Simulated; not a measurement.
BaSn: from a trial structure to a relaxed crystal

The calculation used DFT PBE, scalar-relativistic, plane waves, PAW. Cutoff 420 eV, Γ-centred k mesh, Gaussian smearing, no spin polarisation in the final step.

The start puts BaSn on the zinc blende structure type (F-43m, No. 216), with Ba in place of Zn, Sn in place of S, at a guessed volume.

```xyz
2
Lattice="0.0000 3.4417 3.4417 3.4417 0.0000 3.4417 3.4417 3.4417 0.0000" Properties=species:S:1:pos:R:3 pbc="T T T"
Ba    0.0000    0.0000    0.0000
Sn    5.1625    5.1625    5.1625
```

Steps on the 4×4×4 mesh (2 atoms). 7 of 7 steps are shown, and the free energy counts from the last. Trial steps that were taken back and renewals of the plane-wave basis can be among the rows.

```tsv
step	ΔF (meV/atom)	V (Å³/atom)	P (GPa)
1	559.7	40.77	11.77
2	226.1	47.02	5.92
3	58.2	53.79	2.37
4	9.2	59.81	0.38
5	4.1	59.81	0.56
6	0.1	61.76	0.13
7	0.0	61.76	0.13
```

A final relaxation ran on a 12×12×12 mesh. The relaxed crystal, F-43m (No. 216):

```
Ba Sn
1.0
     0.00000    3.95268    3.95268
     3.95268    0.00000    3.95268
     3.95268    3.95268    0.00000
Ba Sn
1 1
Direct
  0.00000 0.00000 0.00000
  0.75000 0.75000 0.75000
```

```json
{
  "Volume per atom": "61.76 Å³",
  "Density": "3.44 g/cm³",
  "Energy over the elements": "0.28 eV/atom",
  "Gap on the 12×12×12 mesh": "0 eV (a metal)"
}
```

Energies over the elements count from the elements' standard structures at the same level, with no empirical corrections.

The final run used a 12×12×12 mesh on its 2-atom cell and 0.10 eV smearing. For metals, differences of a few meV/atom aren't resolved.

Symmetry constrained the relaxation, so the result can be a saddle point.

Cost: 3 runs of about 0.72 core-minutes in all, on Arm Neoverse V2 (shared hosts).